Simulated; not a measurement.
# Ru, diamond: geometry optimisation

Method: DFT, PBE, plane waves (420 eV) with PAW, scalar-relativistic.

k-point mesh 10×10×10, Fermi-Dirac smearing 0.1 eV, no spin polarisation. Cell and atoms relax.

Starting structure:

```yaml
crystal:
  lattice:
    - [0.0, 2.635171402, 2.635171402]
    - [2.635171402, 0.0, 2.635171402]
    - [2.635171402, 2.635171402, 0.0]
  atoms:
    - { symbol: Ru, position: [0.125, 0.125, 0.125] }
    - { symbol: Ru, position: [0.875, 0.875, 0.875] }
hamiltonian:
  xc: pbe
  pseudopotentials:
    kind: paw
    paw:
      Ru: "pseudopotentials/Ru.paw"
basis:
  ecutwfc: 420
  fft_grid_basis: typed
kpoints:
  mp_grid: { grid: [10, 10, 10], shift: [0, 0, 0] }
magnetization:
  spin_polarized: false
scf:
  occupations: { method: fermi_dirac, width: 0.1 }
relax:
  max_steps: 60
  f_tol: 0.01
  cell: {}
```

Q: What cell does the relaxation end in?

A: Fd-3m with a = 5.456 Å; 20.30 Å³ per atom against 18.30 at the start (10.9 %).

Q: How much energy does the relaxation gain?

A: 121.9 meV per atom.

Timing: the PBE relaxation behind this (2 atoms in its input) took 14 s of wall time on one thread (processor not recorded). The program was a development build.
